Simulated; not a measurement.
**ThBr₂ (fluorite structure)**

Level of theory: DFT, PBEsol, scalar-relativistic, no spin polarisation; plane waves to 420 eV with PAW datasets, Γ-centred 8×8×8 mesh, 0.05 eV Gaussian smearing. The datasets are the program's generated set soft_2.

```
CELL_PARAMETERS angstrom
0.00000 3.49635 3.49635
3.49635 0.00000 3.49635
3.49635 3.49635 0.00000
ATOMIC_POSITIONS crystal
Th 0.00000 0.00000 0.00000
Br 0.25000 0.25000 0.25000
Br 0.75000 0.75000 0.75000
```

The start was a prototype's sites filled with these elements, not a measured cell.

The cell has space group Fm-3m (read at 0.01 Å). In it the stress is 0.03, 0.03, 0.03, 0.00, 0.00, 0.00 GPa and the largest force component 0.000 eV/Å. Each change below starts from this cell, without further relaxation. Stress is in GPa, positive in compression, in the order xx, yy, zz, yz, xz, xy; energies are counted from the cell above and are free energies with the smearing's entropy, which match forces and stress in a metal.

Task: One atom was moved along a Cartesian axis, and these forces appeared. Which atom, and about how far?
```
atom  Fx (eV/Å)     Fy     Fz
 Th1      0.546  0.000  0.000
 Br2      0.335  0.000  0.000
 Br3     -0.881  0.000  0.000
```

Result: Atom 3 (Br) is moved by 0.20 Å along x; the energy changes by 88.7 meV per cell.

Task: A single strain component, atoms carried along, gave the stress 0.09, 0.09, 0.19, 0.00, 0.00, -1.04. Which component, and about how large?

Result: An engineering strain of 3 % in xy; the energy changes by 8.4 meV per cell.

Scalar-relativistic only: spin–orbit splittings of the heavy atoms' levels are missing. Compounds of this kind are often insulators, so the metal found may come from the functional, which lacks a U or exact exchange, or from the structure.

Run times: 3 timed runs behind this (PBEsol single point; inputs of 3 atoms) took 2.2 to 5.4 s of wall time each, on 4 threads (processor not recorded). Launch command: `dft run input.yaml --threads 4 --pin off --max-ram 4096MiB --backend cpu --events-out ev --progress --plain --runs-dir out`. The program was a development build.
